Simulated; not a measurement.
## Two states of YCrO3

```xyz
10
Lattice="3.9881 0.0000 0.0000 0.0000 3.9881 0.0000 0.0000 0.0000 7.9761" Properties=species:S:1:pos:R:3 pbc="T T T"
Cr    0.0000    0.0000    0.0000
Cr    0.0000    0.0000    3.9881
O     1.9940    0.0000    0.0000
O     1.9940    0.0000    3.9881
O     0.0000    1.9940    0.0000
O     0.0000    1.9940    3.9881
O     0.0000    0.0000    1.9940
O     0.0000    0.0000    5.9821
Y     1.9940    1.9940    1.9940
Y     1.9940    1.9940    5.9821
```

Level: PBE, with U_eff = 3.79 eV on Cr d (all-electron-ortho-atomic projectors); 420 eV; 6×6×3 Γ-centred mesh; fermi-dirac occupations (width 0.0616 eV); the program, fixed geometry.

State A: Cr1 up, Cr2 up (collinear spin). State B: Cr1 up, Cr2 down (collinear spin).

Problem. Compare the two self-consistent states.

Solution. State B is lower by 5.9 meV an atom at zero smearing.

| state | free energy (meV/atom) | largest moment in a small sphere (μB) | net moment (μB/cell) | gap on mesh (eV) | pressure (GPa) | largest force (eV/Å) |
| --- | --- | --- | --- | --- | --- | --- |
| A | 5.9 | 2.43 | 6.00 | 1.94 | -16.9 | 0.00 |
| B | 0.0 | 2.43 | 0.00 | 2.17 | -17.1 | 0.00 |

Origin: a known structure type with other elements, at an estimated volume, so it need not be a known compound. Caveats: atoms or cell far from equilibrium; an odd or shifted mesh can miss the band edges, so this level's true gap may be smaller.

Timing: of two timed runs behind this (inputs of 10 atoms), the shorter took 39 s of wall time and the longer 48 s, on 2 threads (processor not recorded). The program was a development build.
